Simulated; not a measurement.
Relaxed sheet of Nb₂C (a trial structure of the M2X type):

```xyz
3
Lattice="3.0994 0.0000 0.0000 -1.5497 2.6842 0.0000 0.0000 0.0000 30.0000" Properties=species:S:1:pos:R:3 pbc="T T F"
Nb    0.0000    1.7894   16.1885
Nb    1.5497    0.8947   13.8115
C     0.0000    0.0000   15.0000
```

All numbers below come from DFT PBE+D3(BJ), scalar-relativistic, plane waves, PAW. Cutoff 420 eV; k points 15×15×1 on the computed 3-atom cell (Γ-centred); Gaussian smearing, width 0.10 eV; no spin polarisation. The sheet is isolated along c (Coulomb cut-off).

Atoms relax at each strain; stress is positive in compression. Unstrained: gap none (metal or semimetal), thickness 2.377 Å.

Question: How does it respond to biaxial strain of -4, -2, +2, +4, +7 %?

Answer:
```json
{"strain (%)": "-4", "ΔE (meV/cell)": "229.6", "σxx (N/m)": "11.39", "σyy (N/m)": "11.39", "gap": "none (metal or semimetal)", "thickness (Å)": "2.478"}
{"strain (%)": "-2", "ΔE (meV/cell)": "56.9", "σxx (N/m)": "5.56", "σyy (N/m)": "5.56", "gap": "none (metal or semimetal)", "thickness (Å)": "2.423"}
{"strain (%)": "+2", "ΔE (meV/cell)": "51.2", "σxx (N/m)": "-4.59", "σyy (N/m)": "-4.59", "gap": "none (metal or semimetal)", "thickness (Å)": "2.332"}
{"strain (%)": "+4", "ΔE (meV/cell)": "181.1", "σxx (N/m)": "-6.82", "σyy (N/m)": "-6.82", "gap": "none (metal or semimetal)", "thickness (Å)": "2.256"}
{"strain (%)": "+7", "ΔE (meV/cell)": "436.7", "σxx (N/m)": "-8.16", "σyy (N/m)": "-8.16", "gap": "none (metal or semimetal)", "thickness (Å)": "2.121"}
```

Wall times with 3 atoms in the input, where recorded: PBE+D3(BJ) cell relaxation, 40 s; PBE+D3(BJ) relaxation (5 runs), 39 to 58 s each. They ran on one thread (processor not recorded). Launch command of the longest: `dft run input.yaml --threads 1 --pin off --max-ram 3072MiB --backend cpu --events-out ev --progress --plain --runs-dir out`. This isn't a like-for-like benchmark. The program was a development build.
